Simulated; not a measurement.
**MgO (001) on V(100): work function and capacitance**

Wanted: Δφ, ε and EOT of MgO (001) on V(100).

Method: plane-wave DFT, PBEsol-D3(BJ), built-in PAW.

## 1. Set-up

The cell holds 5 atoms: 5 V. Its edges and angles: a = 2.977 Å, b = 2.977 Å, c = 24.110 Å, α = 90.0°, β = 90.0°, γ = 90.0°. Vacuum lies along c.

## 2. The bare metal

The metal alone, strained to the film's lattice, gives the work function from which the change is counted. The dipole correction removes the false field that a one-sided slab makes across the periodic vacuum, so each face gets a flat vacuum level of its own.

Input file input.yaml:

```yaml
crystal:
  lattice:
    - [2.97691955, 0.0, 0.0]
    - [0.0, 2.97691955, 0.0]
    - [0.0, 0.0, 24.1098256085]
  atoms:
    - { symbol: V, position: [0.0, 0.0, 0.3732917917] }
    - { symbol: V, position: [0.5, 0.5, 0.4366458959] }
    - { symbol: V, position: [0.0, 0.0, 0.5] }
    - { symbol: V, position: [0.5, 0.5, 0.5633541041] }
    - { symbol: V, position: [0.0, 0.0, 0.6267082083] }
kpoints:
  mp_grid: { grid: [12, 12, 1] }
hamiltonian:
  xc: pbesol
  dispersion: d3bj
scf:
  occupations: { method: fermi_dirac, width: 0.1 }
  convergence: { dr2_threshold: 1.0e-09 }
efield:
  axis: 3
  dipole_correction: true
  ramp_position: 0.97
  ramp_width: 0.06
relax:
  f_tol: 0.01
  max_steps: 90
  constraints: [{ sites: [0, 1] }]
output:
  write_potential: true
  write_density: true
  volumetric_format: npy
```

Command:

```sh
> dft run input.yaml --threads 4 --pin off --max-ram 8192MiB --backend cpu --events-out ev --progress --plain --runs-dir out
```

Numbers of over 12 decimals in the logs are rounded to 6 here.

The program printed:

```text
Engine: dft, x86_64-unknown-linux-gnu
Pseudopotentials: kind: paw
Pseudopotential: V, paw, valence charge 13, recommended cutoff 420 eV (normal), V.paw
Functional definition: PBEsol
  exchange = pbesol_x
  correlation = pbesol_c
Crystal: 5 atoms, lattice volume = 213.662 Å³
Basis set: ecut = 420 eV, 4037 PW (Γ), exchange–correlation on 40×40×324 points (8 copies of the dense FFT grid, shifted against one another)
Bands: 39, of which v1, the nominal top of the filled ones, is band 33 counted from 1 (32 counted from 0)
Symmetry: 8 space group operations
k-points: 28 of 144
Non-local potential: V, projectors of the file, l = 0: 3, l = 1: 2, l = 2: 3, l = 3: 1
PAW form: soft (Blöchl's): semilocal exchange-correlation on the pseudo side does not see the compensation charge
PAW frozen core: V, regenerated for the run's functional, and the local potential with it (the file was generated under x = pbe(κ = 0.804, μ = 0.219515), c = pbe(β = 0.066725))
PAW one-centre angular grid: V, 590 points (default); XC on 64 Gauss nodes
Initial density: superposition of atomic densities (neutral atoms: chi_scale 0, normalization atom), corrected by the library's trained network
Initial wavefunctions: pseudopotential atomic-orbital guess
Functional: x = pbesol(κ = 0.804, μ = 0.123457), c = pbesol(β = 0.046)
SCF iter   1: F=—  HF=-14425.273578 eV  |F-HF|=—  |Δ(HF+E_count)|=         —  Δρ=8.42e-3  dr2=1.44e-1  ethr=1.77e-3  p=0.000 e·Å  D=3.96e-13 V/Å  ΔV_dip=-0.00 eV  dr2_dipole=1.10e-7  V_vac-E_F(+/−)=3.97/3.97 eV  ⟨swp⟩=8.0  Hψ=4751  notcnv=0
efield: sawtooth ramp at fractional position 0.9700 (set: `efield.ramp_position`, or a place that a band, a saddle search or an elastic batch's reference lends), width 0.0600; the density the first Hamiltonian is built on has a dipole p = 0.000 e·Å; the dipole correction subtracts the counter field D = 3.96e-13 V/Å, which shifts the + side's vacuum level by -0.00 eV against the − side's; the planar-averaged density in the ramp window peaks in size at 2.8e-5 e/Å³
preconditioner: auto → LDOS  [metal: Δε(μ)=0.023 eV  Ē_g=2.477 eV  σ=0.100 eV  W_gap=0.06  n_scr=36 (ndim 8)  ℏωp=12.7 eV  f_vac=0.598  D(μ)=7.82/eV (n_scr^D=62)  β→1.0]
SCF iter   2: F=—  HF=-14425.275115 eV  |F-HF|=—  |Δ(HF+E_count)|=   1.54e-3  Δρ=7.33e-3  dr2=9.45e-2  ethr=2.22e-4  p=-0.000 e·Å  D=-2.87e-5 V/Å  ΔV_dip=0.00 eV  dr2_dipole=1.77e-7  V_vac-E_F(+/−)=3.91/3.91 eV  ⟨swp⟩=2.6  Hψ=2526  notcnv=0
SCF iter   3: F=—  HF=-14425.250646 eV  |F-HF|=—  |Δ(HF+E_count)|=   2.45e-2  Δρ=1.82e-3  dr2=1.10e-2  ethr=1.45e-4  p=-0.000 e·Å  D=-1.40e-5 V/Å  ΔV_dip=0.00 eV  dr2_dipole=2.38e-8  V_vac-E_F(+/−)=3.92/3.92 eV  ⟨swp⟩=2.6  Hψ=2170  notcnv=0
SCF iter   4: F=—  HF=-14425.249945 eV  |F-HF|=—  |Δ(HF+E_count)|=   7.01e-4  Δρ=3.84e-4  dr2=8.88e-4  ethr=1.69e-5  p=-0.000 e·Å  D=-6.68e-6 V/Å  ΔV_dip=0.00 eV  dr2_dipole=3.67e-10  V_vac-E_F(+/−)=3.94/3.94 eV  ⟨swp⟩=2.3  Hψ=1465  notcnv=0
SCF iter   5: F=—  HF=-14425.250074 eV  |F-HF|=—  |Δ(HF+E_count)|=   1.29e-4  Δρ=2.87e-4  dr2=2.35e-4  ethr=1.37e-6  p=-0.000 e·Å  D=-1.67e-6 V/Å  ΔV_dip=0.00 eV  dr2_dipole=5.18e-10  V_vac-E_F(+/−)=3.97/3.97 eV  ⟨swp⟩=2.1  Hψ=1490  notcnv=0
SCF iter   6: F=—  HF=-14425.250079 eV  |F-HF|=—  |Δ(HF+E_count)|=   5.88e-6  Δρ=1.96e-4  dr2=1.40e-4  ethr=3.61e-7  p=-0.000 e·Å  D=-1.21e-6 V/Å  ΔV_dip=0.00 eV  dr2_dipole=3.28e-11  V_vac-E_F(+/−)=3.98/3.98 eV  ⟨swp⟩=2.3  Hψ=1476  notcnv=0
SCF iter   7: F=—  HF=-14425.250071 eV  |F-HF|=—  |Δ(HF+E_count)|=   8.60e-6  Δρ=6.24e-5  dr2=1.07e-5  ethr=2.15e-7  p=-0.000 e·Å  D=-6.50e-7 V/Å  ΔV_dip=0.00 eV  dr2_dipole=1.71e-10  V_vac-E_F(+/−)=3.99/3.99 eV  ⟨swp⟩=2.0  Hψ=1374  notcnv=0
SCF iter   8: F=—  HF=-14425.250341 eV  |F-HF|=—  |Δ(HF+E_count)|=   2.70e-4  Δρ=2.46e-5  dr2=1.94e-6  ethr=1.64e-8  p=-0.000 e·Å  D=-2.51e-7 V/Å  ΔV_dip=0.00 eV  dr2_dipole=4.64e-11  V_vac-E_F(+/−)=3.99/3.99 eV  ⟨swp⟩=2.4  Hψ=1760  notcnv=0
SCF iter   9: F=—  HF=-14425.250336 eV  |F-HF|=—  |Δ(HF+E_count)|=   4.86e-6  Δρ=4.72e-6  dr2=6.68e-8  ethr=2.98e-9  p=-0.000 e·Å  D=-4.96e-8 V/Å  ΔV_dip=0.00 eV  dr2_dipole=1.81e-12  V_vac-E_F(+/−)=4.00/4.00 eV  ⟨swp⟩=2.1  Hψ=1482  notcnv=0
SCF iter  10: F=—  HF=-14425.250336 eV  |F-HF|=—  |Δ(HF+E_count)|=   4.26e-8  Δρ=1.78e-6  dr2=7.98e-9  ethr=1.03e-10  p=-0.000 e·Å  D=-3.43e-8 V/Å  ΔV_dip=0.00 eV  dr2_dipole=5.06e-15  V_vac-E_F(+/−)=4.00/4.00 eV  ⟨swp⟩=3.2  Hψ=2304  notcnv=0
SCF iter  11: F=—  HF=-14425.250336 eV  |F-HF|=—  |Δ(HF+E_count)|=   1.16e-8  Δρ=6.19e-7  dr2=1.03e-9  ethr=1.23e-11  p=-0.000 e·Å  D=-1.48e-8 V/Å  ΔV_dip=0.00 eV  dr2_dipole=2.06e-15  V_vac-E_F(+/−)=4.00/4.00 eV  ⟨swp⟩=3.0  Hψ=2132  notcnv=0
SCF iter  12: F=-14425.250336 eV  HF=-14425.250336 eV  |F-HF|=5.09e-11  |Δ(HF+E_count)|=   1.01e-9  Δρ=2.18e-7  dr2=1.41e-10  ethr=1.54e-12  p=-0.000 e·Å  D=-5.40e-9 V/Å  ΔV_dip=0.00 eV  dr2_dipole=4.38e-14  V_vac-E_F(+/−)=4.00/4.00 eV  ⟨swp⟩=8.9  Hψ=6314  notcnv=0
SCF 1 converged in 12 iterations: F = -14425.250336 eV  dr2 = 1.41e-10
  greatest PAW one-centre occupation: 1.000 electrons in one spin orbital (limit 2), on the V atom at site 1 (counted from 0), in its partial waves of l = 0
relax step   1: F+E_penalty+E_count = -14425.25033624 eV  Δ(F+E_penalty+E_count) = +0.000e0 eV  max|allowed force component| = 1.512e0 eV/Å  Δτ_max = 0.0000 Å  (12 SCF iters, accepted)
Initial density: handed on by an earlier stage of this run
Initial wavefunctions: those handed on with the density
SCF iter   1: F=—  HF=-14425.660855 eV  |F-HF|=—  |Δ(HF+E_count)|=         —  Δρ=2.58e-2  dr2=4.60e0  ethr=3.10e-3  p=-0.000 e·Å  D=-3.60e-7 V/Å  ΔV_dip=0.00 eV  dr2_dipole=9.90e-2  V_vac-E_F(+/−)=4.06/4.06 eV  ⟨swp⟩=4.4  Hψ=2823  notcnv=0
efield: sawtooth ramp at fractional position 0.9700 (set: `efield.ramp_position`, or a place that a band, a saddle search or an elastic batch's reference lends), width 0.0600; the density the first Hamiltonian is built on has a dipole p = -0.000 e·Å; the dipole correction subtracts the counter field D = -3.60e-7 V/Å, which shifts the + side's vacuum level by +0.00 eV against the − side's; the planar-averaged density in the ramp window peaks in size at 3.9e-6 e/Å³
preconditioner: auto → LDOS  [metal: Δε(μ)=0.031 eV  Ē_g=2.613 eV  σ=0.100 eV  W_gap=0.08  n_scr=36 (ndim 8)  ℏωp=12.7 eV  f_vac=0.601  D(μ)=6.46/eV (n_scr^D=44)  β→1.0]
SCF iter   2: F=—  HF=-14425.634460 eV  |F-HF|=—  |Δ(HF+E_count)|=   2.64e-2  Δρ=2.65e-2  dr2=5.10e0  ethr=3.10e-3  p=0.034 e·Å  D=2.85e-2 V/Å  ΔV_dip=-0.69 eV  dr2_dipole=8.15e-1  V_vac-E_F(+/−)=3.34/4.03 eV  ⟨swp⟩=2.9  Hψ=1831  notcnv=0
[...]
SCF iter  11: F=—  HF=-14425.548388 eV  |F-HF|=—  |Δ(HF+E_count)|=   4.72e-8  Δρ=2.16e-6  dr2=1.18e-8  ethr=2.37e-10  p=0.008 e·Å  D=6.71e-3 V/Å  ΔV_dip=-0.16 eV  dr2_dipole=5.43e-10  V_vac-E_F(+/−)=3.82/3.98 eV  ⟨swp⟩=3.0  Hψ=1838  notcnv=0
SCF iter  12: F=-14425.548388 eV  HF=-14425.548388 eV  |F-HF|=2.93e-9  |Δ(HF+E_count)|=   1.91e-8  Δρ=5.71e-7  dr2=7.50e-10  ethr=1.54e-12  p=0.008 e·Å  D=6.70e-3 V/Å  ΔV_dip=-0.16 eV  dr2_dipole=5.93e-11  V_vac-E_F(+/−)=3.82/3.98 eV  ⟨swp⟩=7.5  Hψ=7533  notcnv=0
SCF 3 converged in 12 iterations: F = -14425.548388 eV  dr2 = 7.50e-10
relax step   3: F+E_penalty+E_count = -14425.54838832 eV  Δ(F+E_penalty+E_count) = -8.381e-2 eV  max|allowed force component| = 1.332e-1 eV/Å  Δτ_max = 0.1972 Å  (12 SCF iters, accepted)
[...]
relax step   4: F+E_penalty+E_count = -14425.55033564 eV  Δ(F+E_penalty+E_count) = -1.947e-3 eV  max|allowed force component| = 6.237e-2 eV/Å  Δτ_max = 0.0322 Å  (11 SCF iters, accepted)
SCF iter   1: F=—  HF=-14425.551443 eV  |F-HF|=—  |Δ(HF+E_count)|=         —  Δρ=2.03e-3  dr2=6.05e-2  ethr=6.18e-4  p=0.008 e·Å  D=6.35e-3 V/Å  ΔV_dip=-0.15 eV  dr2_dipole=1.09e-2  V_vac-E_F(+/−)=3.82/3.98 eV  ⟨swp⟩=1.9  Hψ=1595  notcnv=0
efield: sawtooth ramp at fractional position 0.9700 (set: `efield.ramp_position`, or a place that a band, a saddle search or an elastic batch's reference lends), width 0.0600; the density the first Hamiltonian is built on has a dipole p = 0.008 e·Å; the dipole correction subtracts the counter field D = 6.35e-3 V/Å, which shifts the + side's vacuum level by -0.15 eV against the − side's; the planar-averaged density in the ramp window peaks in size at 1.3e-6 e/Å³
preconditioner: auto → LDOS  [metal: Δε(μ)=0.007 eV  Ē_g=2.602 eV  σ=0.100 eV  W_gap=0.02  n_scr=36 (ndim 8)  ℏωp=12.7 eV  f_vac=0.607  D(μ)=6.46/eV (n_scr^D=44)  β→1.0]
SCF iter   2: F=—  HF=-14425.550750 eV  |F-HF|=—  |Δ(HF+E_count)|=   6.93e-4  Δρ=1.38e-3  dr2=1.60e-2  ethr=9.31e-5  p=0.007 e·Å  D=5.79e-3 V/Å  ΔV_dip=-0.14 eV  dr2_dipole=1.70e-4  V_vac-E_F(+/−)=3.84/3.98 eV  ⟨swp⟩=1.0  Hψ=1316  notcnv=0
SCF iter   3: F=—  HF=-14425.550385 eV  |F-HF|=—  |Δ(HF+E_count)|=   3.65e-4  Δρ=2.76e-4  dr2=4.65e-4  ethr=2.46e-5  p=0.007 e·Å  D=6.17e-3 V/Å  ΔV_dip=-0.15 eV  dr2_dipole=8.31e-5  V_vac-E_F(+/−)=3.83/3.98 eV  ⟨swp⟩=1.8  Hψ=1158  notcnv=0
SCF iter   4: F=—  HF=-14425.550338 eV  |F-HF|=—  |Δ(HF+E_count)|=   4.68e-5  Δρ=1.04e-4  dr2=3.30e-5  ethr=7.15e-7  p=0.007 e·Å  D=6.24e-3 V/Å  ΔV_dip=-0.15 eV  dr2_dipole=1.55e-7  V_vac-E_F(+/−)=3.83/3.98 eV  ⟨swp⟩=2.2  Hψ=1492  notcnv=0
SCF iter   5: F=—  HF=-14425.550578 eV  |F-HF|=—  |Δ(HF+E_count)|=   2.40e-4  Δρ=1.89e-5  dr2=1.50e-6  ethr=5.08e-8  p=0.007 e·Å  D=6.31e-3 V/Å  ΔV_dip=-0.15 eV  dr2_dipole=1.60e-7  V_vac-E_F(+/−)=3.82/3.98 eV  ⟨swp⟩=2.6  Hψ=1516  notcnv=0
SCF iter   6: F=—  HF=-14425.550596 eV  |F-HF|=—  |Δ(HF+E_count)|=   1.82e-5  Δρ=9.81e-6  dr2=4.15e-7  ethr=2.31e-9  p=0.008 e·Å  D=6.36e-3 V/Å  ΔV_dip=-0.15 eV  dr2_dipole=7.54e-9  V_vac-E_F(+/−)=3.82/3.98 eV  ⟨swp⟩=3.0  Hψ=1714  notcnv=0
SCF iter   7: F=—  HF=-14425.550597 eV  |F-HF|=—  |Δ(HF+E_count)|=   3.03e-7  Δρ=3.13e-6  dr2=6.76e-8  ethr=6.38e-10  p=0.008 e·Å  D=6.42e-3 V/Å  ΔV_dip=-0.15 eV  dr2_dipole=2.70e-8  V_vac-E_F(+/−)=3.82/3.98 eV  ⟨swp⟩=2.4  Hψ=1578  notcnv=0
SCF iter   8: F=—  HF=-14425.550597 eV  |F-HF|=—  |Δ(HF+E_count)|=   2.22e-8  Δρ=9.73e-7  dr2=5.28e-9  ethr=1.04e-10  p=0.008 e·Å  D=6.45e-3 V/Å  ΔV_dip=-0.16 eV  dr2_dipole=2.08e-9  V_vac-E_F(+/−)=3.82/3.98 eV  ⟨swp⟩=2.9  Hψ=2054  notcnv=0
SCF iter   9: F=—  HF=-14425.550597 eV  |F-HF|=—  |Δ(HF+E_count)|=   2.16e-8  Δρ=6.54e-7  dr2=1.33e-9  ethr=1.54e-12  p=0.008 e·Å  D=6.46e-3 V/Å  ΔV_dip=-0.16 eV  dr2_dipole=3.89e-11  V_vac-E_F(+/−)=3.82/3.98 eV  ⟨swp⟩=9.4  Hψ=7052  notcnv=0
SCF iter  10: F=-14425.550597 eV  HF=-14425.550597 eV  |F-HF|=1.10e-9  |Δ(HF+E_count)|=   5.45e-9  Δρ=1.56e-7  dr2=1.10e-10  ethr=1.54e-12  p=0.008 e·Å  D=6.47e-3 V/Å  ΔV_dip=-0.16 eV  dr2_dipole=2.24e-12  V_vac-E_F(+/−)=3.82/3.98 eV  ⟨swp⟩=8.3  Hψ=5930  notcnv=0
SCF 5 converged in 10 iterations: F = -14425.550597 eV  dr2 = 1.10e-10
relax step   5: F+E_penalty+E_count = -14425.55059663 eV  Δ(F+E_penalty+E_count) = -2.610e-4 eV  max|allowed force component| = 2.138e-3 eV/Å  Δτ_max = 0.0086 Å  (10 SCF iters, accepted)
NSCF: frozen V_eff on 28 k-points
the band table was solved once a step of the walk had ended and its energy, with any forces and stress, was formed, with the checks that follow a solve (4858 applications of the Hamiltonian). They found nothing against the state; the energy, forces and stress were not computed again (output.eigenvalues in the input reference)
WARN: The output density's exchange-correlation potential varies sharply where the density is thin. Do not read a vacuum level from v_tot or v_xc, or from such a field of the output density. On a cell that repeats whose density bears no net charge and no dipole along the vacuum's axis use v_es (v_loc + v_h of the components); under efield.dipole_correction with no amplitude use v_es + v_field, which holds any externa [...]
SCF converged after 10 iterations
Free energy (F): -14425.550597 eV
Harris-Foulkes:  -14425.550597 eV  (|F-HF|=1.10e-9)
Internal energy: -14425.331022 eV  (E = F + TS)
E sigma→0 (E₀):  -14425.440809 eV
Entropy (-TS):   -0.219574 eV (-43.915 meV/atom)
Fermi energy:    2.692987 eV
Dipole field:    D = 0.006463 V/Å  (p = 0.007632 e·Å, saw-weighted, corrected)
Work function:   Φ+ = 3.8209 eV   Φ− = 3.9767 eV
Levels:          The Fermi level and band energies are counted from a zero that moves with the ramp; work functions are not
--- Per-component energies (eV) ---
  E_band       = -1627.870054
  E_kinetic    = 1677.799480
  E_local      = -90663.221059  (includes V_loc(G=0)·N_el)
  E_nonlocal   = -215.259427
  E_hartree    = 44690.804231
  E_xc         = -643.650485
  E_vxc        = -819.306906  (∫ρ·V_xc dr)
  E_paw        = -5433.792260  (= ΣΔE_a)
  E_vpaw       = -989.548638  (= ΣTr[D̂ρ^β])
  E_aug_tail   = 0.001292  (compensation charges beyond the density's cutoff)
  E_efield     = 0.000025  (sawtooth field / dipole correction)
  E_vefield    = 0.055579  (∫n·V_field dr)
  E_ewald      = 36163.408943
  E_disp       = -2.170157  (pairwise vdW)
  E_core_change = 0.748396  (= ΣΔE_core)
  E_smearing   = -0.219574  (= −TS)
  E_closure    = -0.000000  (closes the sum)
  Σ components = -14425.550597   (vs F -14425.550597, Δ=0.00e0)
--- Forces (eV/Å), atoms counted from 1 ---
  atom   1  V      0.00000000     0.00000000     1.50397334
  atom   2  V     -0.00000000     0.00000000    -1.50599763
  atom   3  V      0.00000000     0.00000000    -0.00167034
  atom   4  V      0.00000000     0.00000000     0.00213782
  atom   5  V      0.00000000     0.00000000     0.00156441
  max |Σ_I F_I| component: 7.59e-6 eV/Å
--- Band table (eV; the first three rows and the last of 28) ---
  k-point 0: bands = [... 29 lower, 2.7886, 2.8425, 2.9396, 2.9396, 3.1138, 3.1138, 3.3608, 3.3608, ... 2 higher]
  k-point 1: bands = [... 29 lower, 2.6152, 2.7280, 2.8245, 2.9670, 3.0417, 3.1187, 3.2264, 3.3979, ... 2 higher]
  k-point 2: bands = [... 29 lower, 2.3498, 2.4309, 2.6245, 2.9407, 3.0020, 3.0829, 3.3542, 3.6763, ... 2 higher]
  k-point 27: bands = [... 29 lower, 1.6925, 1.6925, 2.4972, 2.4972, 4.3194, 4.3532, 4.5157, 4.5157, ... 2 higher]
--- Relaxed structure (5 steps of the walk, 5 accepted, 0 SCFs on fresh bases) ---
  F+E_penalty+E_count = -14425.55059663 eV   max|allowed force component| = 2.138e-3 eV/Å
  atoms:
    - { symbol: V, position: [0.0, 0.0, 0.3732917917] }
    - { symbol: V, position: [0.5, 0.5, 0.4366458959] }
    - { symbol: V, position: [0, 0.0, 0.495635] }
    - { symbol: V, position: [0.5, 0.5, 0.557528] }
    - { symbol: V, position: [0, 0.0, 0.609488] }
```

Wall time 31 s (4 threads of Intel Xeon Platinum 8259CL at 2.50GHz (Skylake/Cascade Lake), shared host); peak memory 0.59 GiB.

This run has no spin polarisation, although V can carry a moment.

Relaxation path:

```csv
step,energy less that of the first step (eV),largest force component (eV/Å)
1,0.0000,1.5120
2,-0.2142,0.8315
3,-0.2981,0.1332
4,-0.3000,0.0624
5,-0.3003,0.0021
```

The run keeps the 8 symmetry operations that it works with, so distortions that break them were not tested.

The atoms that moved most (Å):

```
atom     dx     dy      dz  length
  V5  0.000  0.000  -0.415   0.415
  V4  0.000  0.000  -0.140   0.140
  V3  0.000  0.000  -0.105   0.105
```

The relaxed structure:

```xyz
5
Lattice="2.9769 0.0000 0.0000 0.0000 2.9769 0.0000 0.0000 0.0000 24.1098" Properties=species:S:1:pos:R:3
V     0.0000    0.0000    9.0000
V     1.4885    1.4885   10.5275
V     0.0000    0.0000   11.9497
V     1.4885    1.4885   13.4419
V     0.0000    0.0000   14.6947
```

This step gave:

```yaml
energy_at_zero_smearing: -14425.4408 eV
work_function_upper_face: 3.821 eV
work_function_lower_face: 3.977 eV
dipole_along_the_normal: 0.007632 e·Å
step_between_the_vacuum_levels: -0.1558 eV
```

Running mean over 1.527 and then 2.105 Å of the planar mean; the ramp of the sawtooth is left out. The electron's electrostatic potential energy less the Fermi level by z:

| z (Å) | electron's electrostatic potential energy less the Fermi level (eV) |
| --- | --- |
| 3.0 | 3.98 |
| 3.5 | 3.98 |
| 4.0 | 3.97 |
| 4.5 | 3.97 |
| 5.0 | 3.96 |
| 5.5 | 3.92 |
| 6.0 | 3.80 |
| 6.5 | 3.47 |
| 7.0 | 2.56 |
| 7.5 | 0.790 |
| 8.0 | -1.66 |
| 8.5 | -4.22 |
| 9.0 | -6.29 |
| 9.5 | -7.54 |
| 10.0 | -8.08 |
| 10.5 | -8.28 |
| 11.0 | -8.41 |
| 11.5 | -8.47 |
| 12.0 | -8.44 |
| 12.5 | -8.48 |
| 13.0 | -8.75 |
| 13.5 | -9.09 |
| 14.0 | -9.03 |
| 14.5 | -7.99 |
| 15.0 | -5.82 |
| 15.5 | -2.95 |
| 16.0 | -0.143 |
| 16.5 | 1.94 |
| 17.0 | 3.12 |
| 17.5 | 3.59 |
| 18.0 | 3.74 |
| 18.5 | 3.79 |
| 19.0 | 3.81 |
| 19.5 | 3.82 |
| 20.0 | 3.82 |
| 20.5 | 3.82 |
| 21.0 | 3.82 |

The relaxation took 5 steps and lowered the energy by 0.30 eV; the largest force on the free atoms ends at 0.0021 eV/Å.

The work function of the upper face is 3.82 eV.

(Continued in part 2 of 5.)

[Logs are printed without paths, hosts, clocks, repeated set-up lines and the standing remarks that a program may print on its own settings, such as how far it seeks lower states.]

[Hosts, paths, dates, database ids (printed as entryN), source tags and the programs' standing remarks are cut or masked in the printed files.]

[Maps of the electrostatic potential energy from the program leave out the sawtooth potential of an applied field or a dipole correction, so their vacuum need not be flat; planar profiles and work functions include it.]
